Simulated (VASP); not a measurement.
# Co5Si28 (an interface model) in VASP: notebook

One crystal, Co5Si28 (an interface model), is run at these levels: PBEsol; tasks: single point.

Program: VASP 6.6.1. These are calculated values, not measurements. Logs are shortened: lines on timing, memory, paths and dates and some standing lists are left out, and cuts for length are marked.

## Step 1: The structure

The cell holds a interface, 33 atoms: a = 3.840 Å, b = 3.840 Å, c = 43.655 Å, α = 90.00°, β = 90.00°, γ = 120.00°.

The cell was built by a generator and needn't be a form met in nature.

## Step 2: Single point, PBEsol

File INCAR:

```
SYSTEM = Co5Si28
PREC = Accurate
ENCUT = 520
EDIFF = 1E-6
ISMEAR = 0
SIGMA = 0.05
LREAL = Auto
LASPH = .TRUE.
NELM = 100
ALGO = Fast
ISIF = 2
LWAVE = .FALSE.
LCHARG = .FALSE.
GGA = PS
NBANDS = 100
```

File KPOINTS:

```
regular mesh
0
G
  8 8 1
  0 0 0
```

File POSCAR:

```
Co5Si28
1.0
    3.8402969286      0.0000000000      0.0000000000
   -1.9201484643      3.3257946983      0.0000000000
    0.0000000000      0.0000000000     43.6554140925
Si Co
28 5
Direct
    0.3333333333      0.6666666667     -0.0050854646
    0.6666666667      0.3333333333      0.0127240736
    0.6666666667      0.3333333333      0.0666138123
    0.0000000000      0.0000000000      0.0845537127
    0.0000000000      0.0000000000      0.1384438824
    0.3333333333      0.6666666667      0.1563977709
    0.3333333333      0.6666666667      0.2102873769
    0.6666666667      0.3333333333      0.2282518538
    0.6666666667      0.3333333333      0.2821419183
    0.0000000000      0.0000000000      0.3001092654
    0.0000000000      0.0000000000      0.3539993299
    0.3333333333      0.6666666667      0.3719638068
    0.3333333333      0.6666666667      0.4258534128
    0.6666666667      0.3333333333      0.4438073013
    0.6666666667      0.3333333333      0.4976974710
    0.0000000000      0.0000000000      0.5156373714
    0.0000000000      0.0000000000      0.5695271101
    0.3333333333      0.6666666667      0.5873366483
    0.3333333333      0.6666666667      0.6414000738
    0.0000000000      0.0000000000      0.6691861646
    0.6666666667      0.3333333333      0.7066122417
    0.3333333333      0.6666666667      0.7387642540
    0.0000000000      0.0000000000      0.7747048251
    0.6666666667      0.3333333333      0.8075463586
    0.3333333333      0.6666666667      0.8434869297
    0.0000000000      0.0000000000      0.8756389420
    0.6666666667      0.3333333333      0.9130650191
    0.3333333333      0.6666666667      0.9408511099
    0.6666666667      0.3333333333      0.6550444693
    0.0000000000      0.0000000000      0.7215810866
    0.3333333333      0.6666666667      0.7911255918
    0.6666666667      0.3333333333      0.8606700971
    0.0000000000      0.0000000000      0.9272067144
```

Potentials or basis: VASP PAW PBE potentials, release 64 (Si, Co).

Launch:

```
$ cat potpaw_PBE.64/Si/POTCAR potpaw_PBE.64/Co/POTCAR > POTCAR
$ mpirun -np 1 vasp_std > vasp.out
```

OUTCAR:

```text
SYSTEM = Co5Si28
   PREC = Accurate
   ENCUT = 520
   EDIFF = 1E-6
   ISMEAR = 0
   LREAL = Auto
   LASPH = .TRUE.
   NELM = 100
   ISIF = 2
   GGA = PS

 ion  position               nearest neighbor table
   1  0.333  0.667  0.995-   2 2.35   2 2.35   2 2.35  28 2.36
   2  0.667  0.333  0.013-   1 2.35   1 2.35   1 2.35   3 2.35
   3  0.667  0.333  0.067-   4 2.35   4 2.35   4 2.35   2 2.35
   4  0.000  0.000  0.085-   3 2.35   3 2.35   3 2.35   5 2.35
   5  0.000  0.000  0.138-   6 2.35   6 2.35   6 2.35   4 2.35
   6  0.333  0.667  0.156-   5 2.35   5 2.35   5 2.35   7 2.35
[... 10 lines left out ...]
  17  0.000  0.000  0.570-  18 2.35  18 2.35  18 2.35  16 2.35
  18  0.333  0.667  0.587-  17 2.35  17 2.35  17 2.35  19 2.36
  19  0.333  0.667  0.641-  29 2.30  29 2.30  29 2.30  18 2.36  20 2.53  20 2.53  20 2.53
  20  0.000  0.000  0.669-  30 2.29  29 2.30  29 2.30  29 2.30  19 2.53  19 2.53  19 2.53  21 2.75
                            21 2.75  21 2.75
  21  0.667  0.333  0.707-  29 2.25  30 2.31  30 2.31  30 2.31  22 2.62  22 2.62  22 2.62  20 2.75
                            20 2.75  20 2.75
  22  0.333  0.667  0.739-  31 2.29  30 2.34  30 2.34  30 2.34  21 2.62  21 2.62  21 2.62  23 2.72
                            23 2.72  23 2.72
  23  0.000  0.000  0.775-  30 2.32  31 2.33  31 2.33  31 2.33  24 2.64  24 2.64  24 2.64  22 2.72
                            22 2.72  22 2.72
  24  0.667  0.333  0.808-  32 2.32  31 2.33  31 2.33  31 2.33  23 2.64  23 2.64  23 2.64  25 2.72
                            25 2.72  25 2.72
  25  0.333  0.667  0.843-  31 2.29  32 2.34  32 2.34  32 2.34  26 2.62  26 2.62  26 2.62  24 2.72
                            24 2.72  24 2.72
  26  0.000  0.000  0.876-  33 2.25  32 2.31  32 2.31  32 2.31  25 2.62  25 2.62  25 2.62  27 2.75
                            27 2.75  27 2.75
  27  0.667  0.333  0.913-  32 2.29  33 2.30  33 2.30  33 2.30  28 2.53  28 2.53  28 2.53  26 2.75
                            26 2.75  26 2.75
  28  0.333  0.667  0.941-  33 2.30  33 2.30  33 2.30   1 2.36  27 2.53  27 2.53  27 2.53
  29  0.667  0.333  0.655-  21 2.25  19 2.30  19 2.30  19 2.30  20 2.30  20 2.30  20 2.30
  30  0.000  0.000  0.722-  20 2.29  21 2.31  21 2.31  21 2.31  23 2.32  22 2.34  22 2.34  22 2.34

  31  0.333  0.667  0.791-  22 2.29  25 2.29  23 2.33  23 2.33  23 2.33  24 2.33  24 2.33  24 2.33

  32  0.667  0.333  0.861-  27 2.29  26 2.31  26 2.31  26 2.31  24 2.32  25 2.34  25 2.34  25 2.34

  33  0.000  0.000  0.927-  26 2.25  28 2.30  28 2.30  28 2.30  27 2.30  27 2.30  27 2.30

  LATTYP: Found a hexagonal cell.
 ALAT       =     3.8402969286
 C/A-ratio  =    11.3677184093

  Lattice vectors:

 A1 = (   3.8402969286,   0.0000000000,   0.0000000000)
 A2 = (  -1.9201484643,   3.3257946983,   0.0000000000)
 A3 = (   0.0000000000,   0.0000000000,  43.6554140925)

Analysis of symmetry for initial positions (statically):
=====================================================================
 Subroutine PRICEL returns:
 Original cell was already a primitive cell.

 Routine SETGRP: Setting up the symmetry group for a
 hexagonal supercell.

 Subroutine GETGRP returns: Found 12 space group operations
 (whereof  6 operations were pure point group operations)
 out of a pool of 24 trial point group operations.

The static configuration has the point symmetry C_3v.
 The point group associated with its full space group is D_3d.

Analysis of symmetry for dynamics (positions and initial velocities):
=====================================================================
 Subroutine PRICEL returns:
 Original cell was already a primitive cell.

 Routine SETGRP: Setting up the symmetry group for a
 hexagonal supercell.

 Subroutine GETGRP returns: Found 12 space group operations
 (whereof  6 operations were pure point group operations)
 out of a pool of 24 trial point group operations.

The dynamic configuration has the point symmetry C_3v.
 The point group associated with its full space group is D_3d.

 Subroutine INISYM returns: Found 12 space group operations
 (whereof  6 operations are pure point group operations),
 and found     1 'primitive' translations

----------------------------------------------------------------------------------------

                                     Primitive cell

  volume of cell :     557.5687

  direct lattice vectors                    reciprocal lattice vectors
     3.840296929  0.000000000  0.000000000     0.260396531  0.150340008  0.000000000
    -1.920148464  3.325794698  0.000000000     0.000000000  0.300680015  0.000000000
     0.000000000  0.000000000 43.655414093     0.000000000  0.000000000  0.022906666

  length of vectors
     3.840296929  3.840296929 43.655414093     0.300680015  0.300680015  0.022906666

  position of ions in fractional coordinates (direct lattice)
     0.333333333  0.666666667  0.994914535
     0.666666667  0.333333333  0.012724074
     0.666666667  0.333333333  0.066613812
     0.000000000  0.000000000  0.084553713
     0.000000000  0.000000000  0.138443882
     0.333333333  0.666666667  0.156397771
[... 25 lines left out ...]
     0.666666667  0.333333333  0.860670097
     0.000000000  0.000000000  0.927206714

  ion indices of the primitive-cell ions
   primitive index   ion index
                 1           1
                 2           2
                 3           3
                 4           4
                 5           5
                 6           6
[... 25 lines left out ...]
                32          32
                33          33

----------------------------------------------------------------------------------------

 KPOINTS: regular mesh

Automatic generation of k-mesh.
 Grid dimensions read from file:
 generate k-points for:    8    8    1

 Generating k-lattice:

  Cartesian coordinates                     Fractional coordinates (reciprocal lattice)
     0.032549566  0.018792501  0.000000000     0.125000000  0.000000000  0.000000000
     0.000000000  0.037585002  0.000000000     0.000000000  0.125000000  0.000000000
     0.000000000  0.000000000  0.022906666     0.000000000  0.000000000  1.000000000

  Length of vectors
     0.037585002  0.037585002  0.022906666

  Shift w.r.t. Gamma in fractional coordinates (k-lattice)
     0.000000000  0.000000000  0.000000000

 Subroutine IBZKPT returns following result:
 ===========================================

 Found     10 irreducible k-points:

 Following reciprocal coordinates:
            Coordinates               Weight
  0.000000  0.000000  0.000000      1.000000
  0.125000  0.000000  0.000000      6.000000
  0.250000  0.000000  0.000000      6.000000
  0.375000 -0.000000  0.000000      6.000000
  0.500000  0.000000  0.000000      3.000000
  0.125000  0.125000  0.000000      6.000000
  0.250000  0.125000  0.000000     12.000000
  0.375000  0.125000  0.000000     12.000000
  0.250000  0.250000  0.000000      6.000000
  0.375000  0.250000  0.000000      6.000000
   k-points           NKPTS =     10   k-points in BZ     NKDIM =     10   number of bands    NBANDS=    100
   number of dos      NEDOS =    301   number of ions     NIONS =     33
   total plane-waves  NPLWV = 302400
   dimension x,y,z NGX =    30 NGY =   30 NGZ =  336
   dimension x,y,z NGXF=    60 NGYF=   60 NGZF=  672
   ions per type =              28   5
   NGX,Y,Z   is equivalent  to a cutoff of  12.99, 12.99, 12.80 a.u.
   NGXF,Y,Z  is equivalent  to a cutoff of  25.97, 25.97, 25.59 a.u.
 SYSTEM =  Co5Si28
   PREC   = accura    normal or accurate (medium, high low for compatibility)
   ISTART =      0    job   : 0-new  1-cont  2-samecut
   ICHARG =      2    charge: 1-file 2-atom 10-const
   ISPIN  =      1    spin polarized calculation?
   LNONCOLLINEAR =      F non collinear calculations
   LSORBIT =      F    spin-orbit coupling
   LASPH  =      T    aspherical Exc in radial PAW
   ENCUT  =  520.0 eV  38.22 Ry    6.18 a.u.   7.14  7.14 81.17*2*pi/ulx,y,z
   NELM   =    100;   NELMIN=  2; NELMDL= -5     # of ELM steps
   EDIFF  = 0.1E-05   stopping-criterion for ELM
   LREAL  =      T    real-space projection
   EDIFFG = 0.1E-04   stopping-criterion for IOM
   NSW    =      0    number of steps for IOM
   IBRION =     -1    ionic relax: 0-MD 1-quasi-New 2-CG
   NFREE  =      0    steps in history (QN), initial steepest desc. (CG)
   ISIF   =      2    stress and relaxation
   ISYM   =      2    0-nonsym 1-usesym 2-fastsym
   POTIM  = 0.5000    time-step for ionic-motion
   TEBEG  =    0.0;   TEEND  =   0.0 temperature during run
   PSTRESS=    0.0 pullay stress
   NELECT =     157.0000    total number of electrons
   NUPDOWN=      -1.0000    fix difference up-down
   EMIN   =  10.00;   EMAX   =-10.00  energy-range for DOS
   EFERMI =   0.00;   METHOD = LEGACY
   ISMEAR =     0;   SIGMA  =   0.05  broadening in eV -4-tet -1-fermi 0-gaus
   EFERMI_NEDOS =   21; number of points for ismear=-14 and -15
   IALGO  =     68    algorithm
   IMIX   =      4    mixing-type and parameters
     AMIX     =   0.40;   BMIX     =  1.00
     AMIX_MAG =   1.60;   BMIX_MAG =  1.00
  volume/ion in A,a.u.               =      16.90       114.02
  Fermi-wavevector in a.u.,A,eV,Ry     =   1.073022  2.027717 15.665422  1.151376
  Thomas-Fermi vector in A             =   2.208809
   LORBIT       =      0    0 simple, 1 ext, 2 COOP (PROOUT), +10 PAW based schemes
   GGA     = PS    functional components
   LHFCALC =     F    Hartree Fock is set to
   AEXX    =    0.0000 exact exchange contribution
   IVDW    =     0    specifies the selected vdW correction
   LEPSILON=     F    determine dielectric tensor
   LRPA    =     F    only Hartree local field effects (RPA)
 non-spin polarized calculation
 RMM-DIIS sequential band-by-band and
 Gauss-broadening in eV      SIGMA  =   0.05
  energy-cutoff  :      520.00
  volume of cell :      557.57
 maximum number of plane-waves:     15073
 NGX is ok and might be reduce to    30
   NGX = 15   NGY = 15   NGZ =163

 number of electron     156.9999987 magnetization

 Free energy of the ion-electron system (eV)
  ---------------------------------------------------
  ext. energy  EPLUGINS =         0.00000000
  ---------------------------------------------------
  free energy    TOTEN  =      -206.72103926 eV

  energy without entropy =     -206.70922051  energy(sigma->0) =     -206.71512988

 E-fermi :   7.3124     XC(G=0): -10.3108

 val. band max:        7.2854149756   @ k =   0.2500   0.1250   0.0000
 cond. band min:       7.3183249264   @ k =   0.1250   0.0000   0.0000
 fundamental gap:      0.0329099508
 Fermi energy:         7.3123555888

 k-point     1 :       0.0000    0.0000    0.0000
  band No.  band energies     occupation
      1      -5.8188      2.00000
      2      -5.5372      2.00000
      3      -4.9878      2.00000
      4      -4.8711      2.00000
      5      -4.7829      2.00000
      6      -4.5722      2.00000
[... 82 lines left out ...]
     89       9.3830      0.00000
     90       9.4355      0.00000

 k-point     2 :       0.1250    0.0000    0.0000
  band No.  band energies     occupation
      1      -5.6135      2.00000
      2      -5.3336      2.00000
      3      -4.7917      2.00000
      4      -4.6870      2.00000
      5      -4.6006      2.00000
      6      -4.3892      2.00000
[... 743 lines left out ...]
      6      -1.9648      2.00000
[... 82 lines left out ...]
     89       9.5791      0.00000
     90       9.6564      0.00000
 [bands above 90 left out]

------------------------ aborting loop because EDIFF is reached ----------------------------------------

  FORCE on cell =-STRESS in cart. coord.  units (eV):
  Direction    XX          YY          ZZ          XY          YZ          ZX
  --------------------------------------------------------------------------------------
  -------------------------------------------------------------------------------------
  Total       -3.4470905     -3.4470905      0.3580749     -0.0000000      0.0000000      0.0000000
  in kB       -9.9052380     -9.9052380      1.0289306     -0.0000000      0.0000000      0.0000000
  external PRESSURE =      -6.2605152 kB  Pullay stress =       0.0000000 kB

 VOLUME and BASIS-vectors are now :
 -----------------------------------------------------------------------------
  energy-cutoff  :      520.00
  volume of cell :      557.57
      direct lattice vectors                 reciprocal lattice vectors
     3.840296929  0.000000000  0.000000000     0.260396531  0.150340008  0.000000000
    -1.920148464  3.325794698  0.000000000     0.000000000  0.300680015  0.000000000
     0.000000000  0.000000000 43.655414093     0.000000000  0.000000000  0.022906666

 POSITION                                       TOTAL-FORCE (eV/Angst)
 -----------------------------------------------------------------------------------
     -0.00000      2.21720     43.43341        -0.000000      0.000000     -0.002071
      1.92015      1.10860      0.55547        -0.000000      0.000000     -0.002539
      1.92015      1.10860      2.90805         0.000000     -0.000000     -0.006424
      0.00000      0.00000      3.69123        -0.000000      0.000000     -0.004890
      0.00000      0.00000      6.04383         0.000000      0.000000     -0.001235
     -0.00000      2.21720      6.82761        -0.000000     -0.000000      0.002833
[... 25 lines left out ...]
      1.92015      1.10860     37.57291        -0.000000      0.000000     -0.011706
      0.00000      0.00000     40.47759        -0.000000      0.000000      0.018993
 -----------------------------------------------------------------------------------
    total drift:                               -0.000000      0.000000      0.000066

  FREE ENERGIE OF THE ION-ELECTRON SYSTEM (eV)
  ---------------------------------------------------
  free  energy   TOTEN  =      -206.7210392575 eV

  energy  without entropy=     -206.7092205120  energy(sigma->0) =     -206.71512988
```

It took 16 min on 1 thread of Intel Xeon 6975P-C (Granite Rapids), shared host; peak memory 0.84 GiB.

What came out:

```yaml
Free_energy: -206.7210 eV
Pressure: -0.6 GPa
Largest_force: 0.019 eV/Å
Band_gap_on_the_k_mesh: none (metal or under the smearing width)
```

Forces in eV/Å, atoms in the order of the input:
```
Si   0.000  0.000 -0.002
Si   0.000  0.000 -0.003
Si   0.000  0.000 -0.006
Si   0.000  0.000 -0.005
Si   0.000  0.000 -0.001
Si   0.000  0.000  0.003
Si   0.000  0.000  0.000
Si   0.000  0.000  0.001
Si   0.000  0.000 -0.002
Si   0.000  0.000  0.002
Si   0.000  0.000 -0.001
Si   0.000  0.000  0.000
Si   0.000  0.000 -0.003
Si   0.000  0.000  0.001
Si   0.000  0.000  0.005
Si   0.000  0.000  0.006
Si   0.000  0.000  0.003
Si   0.000  0.000  0.002
Si   0.000  0.000 -0.010
Si   0.000  0.000 -0.013
Si   0.000  0.000  0.016
Si   0.000  0.000  0.001
Si   0.000  0.000  0.006
Si   0.000  0.000 -0.006
Si   0.000  0.000 -0.001
Si   0.000  0.000 -0.016
Si   0.000  0.000  0.013
Si   0.000  0.000  0.010
Co   0.000  0.000 -0.019
Co   0.000  0.000  0.012
Co   0.000  0.000  0.000
Co   0.000  0.000 -0.012
Co   0.000  0.000  0.019
```

Caveat: the PAW data sets were made with another functional, which shifts forces and pressure a little.

(Continued in part 2 of 2.)
